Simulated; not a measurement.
**Stability checks on a candidate for Al5Co2Ni3**

The structure comes from a generated guess, relaxed at this level; another structure or a mixture of phases may lie lower.

The calculation used an electronic-structure code, DFT PBE, scalar-relativistic, plane waves, PAW. The final run on the 10-atom cell used 420 eV, a Γ-centred 14×14×4 mesh, 0.10 eV smearing and collinear spin.

```cif
data_structure
_symmetry_space_group_name_H-M 'P4/mmm'
_symmetry_Int_Tables_number 123
_cell_length_a 2.8673
_cell_length_b 2.8673
_cell_length_c 14.4846
_cell_angle_alpha 90.000
_cell_angle_beta 90.000
_cell_angle_gamma 90.000
_cell_volume 119.08
loop_
_atom_site_label
_atom_site_type_symbol
_atom_site_symmetry_multiplicity
_atom_site_Wyckoff_symbol
_atom_site_fract_x
_atom_site_fract_y
_atom_site_fract_z
_atom_site_occupancy
Al1 Al 2 h 0.50000 0.50000 0.89894 1
Al2 Al 2 h 0.50000 0.50000 0.30308 1
Al3 Al 1 d 0.50000 0.50000 0.50000 1
Co1 Co 2 g 0.00000 0.00000 0.40134 1
Ni1 Ni 2 g 0.00000 0.00000 0.79692 1
Ni2 Ni 1 a 0.00000 0.00000 0.00000 1
```

Energies over the elements count from the elements' standard structures at the same level, with no fitted energy shifts.

**Question.** These tests were run: energy against the elements; random kick, then relaxation without symmetry; phonons at Γ; elastic tensor. What do they show?

**Answer.**

```tsv
test	result
energy against the elements	−0.62 eV/atom
random kick, then relaxation without symmetry	returns
phonons at Γ	lowest optical mode 100 cm⁻¹
elastic tensor	least eigenvalue 80 GPa
```

It fails none of these tests. Other phases of the system weren't compared here, so this isn't yet thermodynamic stability. Phonons away from Γ weren't computed.

The kick test ran on a coarse mesh. The run for the phonons used a 14×14×4 k mesh and Fermi–Dirac smearing of 0.15 eV. The run for the elastic tensor used a 14×14×4 k mesh and Fermi–Dirac smearing of 0.15 eV.

Wall time of the runs, where recorded: PBE single point (2 runs, 10 atoms), 2.7 to 9 s each; PBE cell relaxation (10 atoms), 2 min; PBE elastic-constant run (10 atoms), 10 min; PBE phonon run, 11 min. They ran on 4 threads of Intel Xeon Platinum 8488C (Sapphire Rapids). Launch command: `dft run input.yaml --threads 4 --pin off --max-ram 8192MiB --backend cpu --events-out ev --progress --plain --runs-dir out`. Each time covers all that its run computed. The hosts were shared with other jobs. The program was a development build.
